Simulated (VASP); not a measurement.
Runs of VASP 6.6.1 on PW. The structure is cubic, space group Pm-3m (No. 221). The conventional cell has a = 3.013 Å, b = 3.013 Å, c = 3.013 Å, α = 90.00°, β = 90.00°, γ = 90.00°. P (site symmetry m-3m) is surrounded by 8 W at 2.61 Å. Around W (site symmetry m-3m) lie 8 P at 2.61 Å. The cell was built by a generator and needn't be a form met in nature.

```tsv
task	cell	k mesh	cutoff (eV)	mesh quality	gap on the mesh (eV)	pressure (GPa)	relaxed volume (Å³/atom)
single point	Pm-3m, 13.68 Å³/atom	14 × 14 × 14	520	not flagged	none	0.2	-
relaxation of cell and atoms	relaxed	6 × 6 × 6	600	coarse	none	0.0	13.74
single point	P4/mmm, 13.73 Å³/atom	6 × 6 × 6	520	not flagged	none	0.3	-
relaxation of cell and atoms	relaxed	14 × 14 × 14	600	not flagged	none	0.0	(a)
```

Alike in all rows: level PBE; potentials or basis VASP PAW PBE potentials, release 64 (P, W_sv); no spin polarisation; smearing gaussian 0.1 eV.

Problem. Estimate the missing entries.

Solution. (a) 13.69.

Caveats: some runs use coarse meshes.

A k mesh can miss the band edges, and the runs leave out spin-orbit coupling on W.

A gap of «none» marks a metal or a gap under the smearing width.

Wall times with 2 atoms in the input: PBE single point (2 runs), 5.6 to 14 s each; PBE cell relaxation (2 runs), 24 to 43 s each. They ran on one MPI rank of Intel Xeon 6975P-C (Granite Rapids). Launch command: `mpirun -np 1 vasp_std > vasp.out`. Each time covers all that its run computed. The hosts were shared with other jobs, which can slow a run.
